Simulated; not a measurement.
The calculation used DFT PBE, scalar-relativistic, plane waves, PAW. All cells share a 420 eV cutoff and Γ-centred k meshes spaced about 0.3 Å⁻¹ or finer (0.25 for metals, 2π included). No spin polarisation in the final relaxations.

These are static total energies at zero pressure. All come from trial cells, and lower structures may exist.

Task: These unrelaxed guesses for Nb₂PdSe₅ are each relaxed within their symmetry. Order them by the energy at which they end, lowest first.
A.

```
Nb Pd Se
1.0
    -3.11277    3.12312    4.76104
     3.11277   -3.12312    4.76104
     3.11277    3.12312   -4.76104
Nb Pd Se
2 1 5
Direct
  0.23158 0.23158 0.00000
  0.76842 0.76842 0.00000
  0.00000 0.50000 0.50000
  0.50000 0.35019 0.85019
  0.50000 0.64981 0.14981
  0.66776 0.16776 0.50000
  0.33224 0.83224 0.50000
  0.00000 0.00000 0.00000
```

B.

```
Nb Pd Se
1.0
    -2.33107    2.33107    8.44344
     2.33107   -2.33107    8.44344
     2.33107    2.33107   -8.44344
Nb Pd Se
2 1 5
Direct
  0.74669 0.74669 0.00000
  0.25331 0.25331 0.00000
  0.00000 0.00000 0.00000
  0.50000 0.50000 0.00000
  0.85518 0.35518 0.50000
  0.35518 0.85518 0.50000
  0.14482 0.64482 0.50000
  0.64482 0.14482 0.50000
```

C.

```
Nb Pd Se
1.0
     5.13432    0.00000    0.00000
    -2.56716    4.44645    0.00000
     0.00000    0.00000    9.33320
Nb Pd Se
2 1 5
Direct
  0.33333 0.66667 0.90529
  0.66667 0.33333 0.90529
  0.00000 0.00000 0.70795
  0.33333 0.66667 0.24732
  0.66667 0.33333 0.24732
  0.26576 0.00000 0.95452
  0.00000 0.26576 0.95452
  0.73424 0.73424 0.95452
```

Result: C (ends in P31m, 0 meV/atom), B (ends in I4/mmm, 62 meV/atom), A (ends in Immm, 116 meV/atom).

Weakly bound directions are ill-defined at this level, which has no dispersion term (P31m, Immm), and this can change margins and order among such cells. With atoms moved at random, P31m went lower on a coarse mesh, which no converged run confirmed. Without a clear test, and held by symmetry: I4/mmm and Immm. Some types were kept out of the candidates beforehand, so the set may lack a known form.

Run times: 6 of the runs behind this (inputs of 8 atoms; 1 unconverged or failed) lasted 74 s to 5.7 min of wall time each (median 2.2 min), on one thread of Intel Xeon Platinum 8375C (Ice Lake). Launch command: `dft run input.yaml --threads 1 --pin off --max-ram 2560MiB --backend cpu --events-out ev --progress --plain --runs-dir out`. The hosts were shared, and the program was a development build.
